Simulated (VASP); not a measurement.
# Ti3N4 (a cell with a defect) in VASP: relaxation of cell and atoms with PBE

Aim: the relaxation of cell and atoms of Ti3N4 (a cell with a defect) with PBE.

Everything below comes from runs of VASP 6.6.1. Logs are shortened: lines on timing, memory, paths and dates and some standing lists are left out, and cuts for length are marked.

## 1. The crystal as given

The cell holds a defect, 7 atoms: a = 4.240 Å, b = 4.240 Å, c = 4.240 Å, α = 90.00°, β = 90.00°, γ = 90.00°.

The cell was built by a generator and needn't be a form met in nature.

## 2. Relaxation of cell and atoms, PBE

INCAR

```
SYSTEM = Ti3N4
ALGO = Normal
EDIFF = 1E-6
EDIFFG = -0.01
ENCUT = 600
GGA = PE
IBRION = 2
ISIF = 3
ISMEAR = 1
KPAR = 4
LASPH = .True.
LCHARG = .False.
LREAL = .False.
LWAVE = .False.
NELM = 100
NSW = 60
PREC = Accurate
SIGMA = 0.2
```

KPOINTS

```
k-points
0
Gamma
  10 10 10
  0 0 0
```

POSCAR

```
Ti3N4
1.0
    4.2400000000      0.0000000000      0.0000000000
    0.0000000000      4.2400000000      0.0000000000
    0.0000000000      0.0000000000      4.2400000000
Ti N
3 4
Direct
    0.0000000000      0.5000000000      0.5000000000
    0.5000000000      0.0000000000      0.5000000000
    0.5000000000      0.5000000000      0.0000000000
    0.5000000000      0.5000000000      0.5000000000
    0.5000000000      0.0000000000      0.0000000000
    0.0000000000      0.5000000000      0.0000000000
    0.0000000000      0.0000000000      0.5000000000
```

Potentials or basis: VASP PAW PBE potentials, release 64 (Ti_sv, N).

On the command line:

```sh
$ cat potpaw_PBE.64/Ti_sv/POTCAR potpaw_PBE.64/N/POTCAR > POTCAR
$ mpirun -np 4 vasp_std > vasp.out
```

OUTCAR:

```text
SYSTEM = Ti3N4
   EDIFF = 1E-6
   EDIFFG = -0.01
   ENCUT = 600
   GGA = PE
   IBRION = 2
   ISIF = 3
   ISMEAR = 1
   LASPH = .True.
   LREAL = .False.
   NELM = 100
   NSW = 60
   PREC = Accurate

 ion  position               nearest neighbor table
   1  0.000  0.500  0.500-   4 2.12   6 2.12   7 2.12   6 2.12   7 2.12   4 2.12
   2  0.500  0.000  0.500-   4 2.12   5 2.12   7 2.12   5 2.12   4 2.12   7 2.12
   3  0.500  0.500  0.000-   4 2.12   5 2.12   6 2.12   4 2.12   5 2.12   6 2.12
   4  0.500  0.500  0.500-   1 2.12   2 2.12   3 2.12   3 2.12   2 2.12   1 2.12
   5  0.500  0.000  0.000-   2 2.12   3 2.12   2 2.12   3 2.12
   6  0.000  0.500  0.000-   1 2.12   3 2.12   1 2.12   3 2.12
   7  0.000  0.000  0.500-   1 2.12   2 2.12   1 2.12   2 2.12

  LATTYP: Found a simple cubic cell.
 ALAT       =     4.2400000000

  Lattice vectors:

 A1 = (   4.2400000000,   0.0000000000,   0.0000000000)
 A2 = (   0.0000000000,   4.2400000000,   0.0000000000)
 A3 = (   0.0000000000,   0.0000000000,   4.2400000000)

Analysis of symmetry for initial positions (statically):
=====================================================================
 Subroutine PRICEL returns:
 Original cell was already a primitive cell.

 Routine SETGRP: Setting up the symmetry group for a
 simple cubic supercell.

 Subroutine GETGRP returns: Found 48 space group operations
 (whereof 48 operations were pure point group operations)
 out of a pool of 48 trial point group operations.

The static configuration has the point symmetry O_h .

Analysis of symmetry for dynamics (positions and initial velocities):
=====================================================================
 Subroutine PRICEL returns:
 Original cell was already a primitive cell.

 Routine SETGRP: Setting up the symmetry group for a
 simple cubic supercell.

 Subroutine GETGRP returns: Found 48 space group operations
 (whereof 48 operations were pure point group operations)
 out of a pool of 48 trial point group operations.

The dynamic configuration has the point symmetry O_h .

 Subroutine INISYM returns: Found 48 space group operations
 (whereof 48 operations are pure point group operations),
 and found     1 'primitive' translations

----------------------------------------------------------------------------------------

                                     Primitive cell

  volume of cell :      76.2250

  direct lattice vectors                    reciprocal lattice vectors
     4.240000000  0.000000000  0.000000000     0.235849057  0.000000000  0.000000000
     0.000000000  4.240000000  0.000000000     0.000000000  0.235849057  0.000000000
     0.000000000  0.000000000  4.240000000     0.000000000  0.000000000  0.235849057

  length of vectors
     4.240000000  4.240000000  4.240000000     0.235849057  0.235849057  0.235849057

  position of ions in fractional coordinates (direct lattice)
     0.000000000  0.500000000  0.500000000
     0.500000000  0.000000000  0.500000000
     0.500000000  0.500000000  0.000000000
     0.500000000  0.500000000  0.500000000
     0.500000000  0.000000000  0.000000000
     0.000000000  0.500000000  0.000000000
     0.000000000  0.000000000  0.500000000

  ion indices of the primitive-cell ions
   primitive index   ion index
                 1           1
                 2           2
                 3           3
                 4           4
                 5           5
                 6           6
                 7           7

----------------------------------------------------------------------------------------

 KPOINTS: k-points

Automatic generation of k-mesh.
 Grid dimensions read from file:
 generate k-points for:   10   10   10

 Generating k-lattice:

  Cartesian coordinates                     Fractional coordinates (reciprocal lattice)
     0.023584906  0.000000000  0.000000000     0.100000000  0.000000000  0.000000000
     0.000000000  0.023584906  0.000000000     0.000000000  0.100000000  0.000000000
     0.000000000  0.000000000  0.023584906     0.000000000  0.000000000  0.100000000

  Length of vectors
     0.023584906  0.023584906  0.023584906

  Shift w.r.t. Gamma in fractional coordinates (k-lattice)
     0.000000000  0.000000000  0.000000000

 Subroutine IBZKPT returns following result:
 ===========================================

 Found     56 irreducible k-points:

 Following reciprocal coordinates:
            Coordinates               Weight
  0.000000  0.000000  0.000000      1.000000
  0.100000  0.000000  0.000000      6.000000
  0.200000  0.000000  0.000000      6.000000
  0.300000  0.000000  0.000000      6.000000
  0.400000  0.000000  0.000000      6.000000
  0.500000  0.000000  0.000000      3.000000
[... 16 lines left out ...]
  0.200000  0.100000  0.100000     24.000000
  0.300000  0.100000  0.100000     24.000000
 [... further k-points ...]
   k-points           NKPTS =     56   k-points in BZ     NKDIM =     56   number of bands    NBANDS=     33
   number of dos      NEDOS =    301   number of ions     NIONS =      7
   total plane-waves  NPLWV =  46656
   dimension x,y,z NGX =    36 NGY =   36 NGZ =   36
   dimension x,y,z NGXF=    72 NGYF=   72 NGZF=   72
   ions per type =               3   4
   NGX,Y,Z   is equivalent  to a cutoff of  14.12, 14.12, 14.12 a.u.
   NGXF,Y,Z  is equivalent  to a cutoff of  28.23, 28.23, 28.23 a.u.
 SYSTEM =  Ti3N4
   PREC   = accura    normal or accurate (medium, high low for compatibility)
   ISTART =      0    job   : 0-new  1-cont  2-samecut
   ICHARG =      2    charge: 1-file 2-atom 10-const
   ISPIN  =      1    spin polarized calculation?
   LNONCOLLINEAR =      F non collinear calculations
   LSORBIT =      F    spin-orbit coupling
   LASPH  =      T    aspherical Exc in radial PAW
   ENCUT  =  600.0 eV  44.10 Ry    6.64 a.u.   8.47  8.47  8.47*2*pi/ulx,y,z
   NELM   =    100;   NELMIN=  2; NELMDL= -5     # of ELM steps
   EDIFF  = 0.1E-05   stopping-criterion for ELM
   LREAL  =      F    real-space projection
   EDIFFG = -.1E-01   stopping-criterion for IOM
   NSW    =     60    number of steps for IOM
   IBRION =      2    ionic relax: 0-MD 1-quasi-New 2-CG
   NFREE  =      1    steps in history (QN), initial steepest desc. (CG)
   ISIF   =      3    stress and relaxation
   ISYM   =      2    0-nonsym 1-usesym 2-fastsym
   POTIM  = 0.5000    time-step for ionic-motion
   TEBEG  =    0.0;   TEEND  =   0.0 temperature during run
   PSTRESS=    0.0 pullay stress
   NELECT =      56.0000    total number of electrons
   NUPDOWN=      -1.0000    fix difference up-down
   EMIN   =  10.00;   EMAX   =-10.00  energy-range for DOS
   EFERMI =   0.00;   METHOD = LEGACY
   ISMEAR =     1;   SIGMA  =   0.20  broadening in eV -4-tet -1-fermi 0-gaus
   EFERMI_NEDOS =   21; number of points for ismear=-14 and -15
   IALGO  =     38    algorithm
   IMIX   =      4    mixing-type and parameters
     AMIX     =   0.40;   BMIX     =  1.00
     AMIX_MAG =   1.60;   BMIX_MAG =  1.00
  volume/ion in A,a.u.               =      10.89        73.48
  Fermi-wavevector in a.u.,A,eV,Ry     =   1.477197  2.791497 29.689409  2.182110
  Thomas-Fermi vector in A             =   2.591630
   LORBIT       =      0    0 simple, 1 ext, 2 COOP (PROOUT), +10 PAW based schemes
   GGA     = PE    functional components
   LHFCALC =     F    Hartree Fock is set to
   AEXX    =    0.0000 exact exchange contribution
   IVDW    =     0    specifies the selected vdW correction
   LEPSILON=     F    determine dielectric tensor
   LRPA    =     F    only Hartree local field effects (RPA)
 conjugate gradient relaxation of ions
 non-spin polarized calculation
 Methfessel and Paxton  Order N= 1 SIGMA  =   0.20
  energy-cutoff  :      600.00
  volume of cell :       76.23
 maximum number of plane-waves:      2562
 NGX is ok and might be reduce to    36
   NGX = 17   NGY = 17   NGZ = 17

--------------------------------------- Ionic step        1  -------------------------------------------

 number of electron      55.9999987 magnetization

 Free energy of the ion-electron system (eV)
  ---------------------------------------------------
  ext. energy  EPLUGINS =         0.00000000
  ---------------------------------------------------
  free energy    TOTEN  =       -65.16577455 eV

  energy without entropy =      -65.16621938  energy(sigma->0) =      -65.16592283

------------------------ aborting loop because EDIFF is reached ----------------------------------------

  FORCE on cell =-STRESS in cart. coord.  units (eV):
  Direction    XX          YY          ZZ          XY          YZ          ZX
  --------------------------------------------------------------------------------------
  -------------------------------------------------------------------------------------
  Total       -6.3777338     -6.3777338     -6.3777338     -0.0000000     -0.0000000      0.0000000
  in kB     -134.0538838   -134.0538838   -134.0538838     -0.0000000     -0.0000000      0.0000000
  external PRESSURE =    -134.0538838 kB  Pullay stress =       0.0000000 kB
[... 108 lines left out ...]
  energy  without entropy=      -65.3683828105  energy(sigma->0) =      -65.36591899

--------------------------------------- Ionic step        4  -------------------------------------------

 number of electron      56.0000014 magnetization

 Free energy of the ion-electron system (eV)
  ---------------------------------------------------
  ext. energy  EPLUGINS =         0.00000000
  ---------------------------------------------------
  free energy    TOTEN  =       -65.36474054 eV

  energy without entropy =      -65.36849160  energy(sigma->0) =      -65.36599089

 E-fermi :   7.9851     XC(G=0): -12.1924

 val. band max:        7.9826861987   @ k =   0.1000   0.1000   0.0000
 cond. band min:       7.9926131511   @ k =   0.3000   0.3000   0.1000
 fundamental gap:      0.0099269524
 Fermi energy:         7.9851199521

 k-point     1 :       0.0000    0.0000    0.0000
  band No.  band energies     occupation
      1     -49.1994      2.00000
      2     -49.0788      2.00000
      3     -49.0788      2.00000
      4     -25.7080      2.00000
      5     -25.7080      2.00000
      6     -25.7080      2.00000
[... 853 lines left out ...]
     32       9.6345     -0.00000
     33      10.4402     -0.00000

 [... further k-points ...]
[... 5 lines left out ...]
  --------------------------------------------------------------------------------------
  -------------------------------------------------------------------------------------
  Total        0.0131103      0.0131103      0.0131103     -0.0000000      0.0000000      0.0000000
  in kB        0.2929306      0.2929306      0.2929306     -0.0000000      0.0000000      0.0000000
  external PRESSURE =       0.2929306 kB  Pullay stress =       0.0000000 kB
[... 22 lines left out ...]
  FREE ENERGIE OF THE ION-ELECTRON SYSTEM (eV)
  ---------------------------------------------------
  free  energy   TOTEN  =       -65.3647405419 eV

  energy  without entropy=      -65.3684915964  energy(sigma->0) =      -65.36599089

 reached required accuracy - stopping structural energy minimisation
```

Run time: 3.2 min. Hardware: 4 MPI ranks of AMD EPYC 7R13 (Zen 3), shared host; peak memory 0.28 GiB.

Results:

| Property | Result |
| --- | --- |
| Free energy | -65.3647 eV |
| Relaxed volume | 10.24 Å³/atom |
| Relaxed cell | a = 4.155 Å, b = 4.155 Å, c = 4.155 Å, α = 90.00°, β = 90.00°, γ = 90.00° |
| Space group after relaxing (to 0.05 Å) | Pm-3m (No. 221) |
| Energy gained by relaxing | 28.4 meV/atom |
| Ionic steps | 4 |
| Pressure after relaxing | 0.0 GPa |
| Band gap on the k mesh | none (metal or under the smearing width) |

The path:
```csv
step,energy change (eV),largest force (eV/Å),pressure (GPa),volume (Å³)
1,0.0000,0.0000,-13.41,76.23
2,0.1258,0.0000,21.71,66.61
3,-0.1989,0.0000,-0.26,71.79
4,-0.1990,0.0000,0.03,71.71
```

Final structure:
```yaml
crystal:
  lattice:
    - [4.15451, 0.00000, 0.00000]
    - [0.00000, 4.15451, 0.00000]
    - [0.00000, 0.00000, 4.15451]
  atoms:
    - { symbol: Ti, position: [0.00000, 0.50000, 0.50000] }
    - { symbol: Ti, position: [0.50000, 0.00000, 0.50000] }
    - { symbol: Ti, position: [0.50000, 0.50000, 0.00000] }
    - { symbol: N, position: [0.50000, 0.50000, 0.50000] }
    - { symbol: N, position: [0.50000, 0.00000, 0.00000] }
    - { symbol: N, position: [0.00000, 0.50000, 0.00000] }
    - { symbol: N, position: [0.00000, 0.00000, 0.50000] }
```
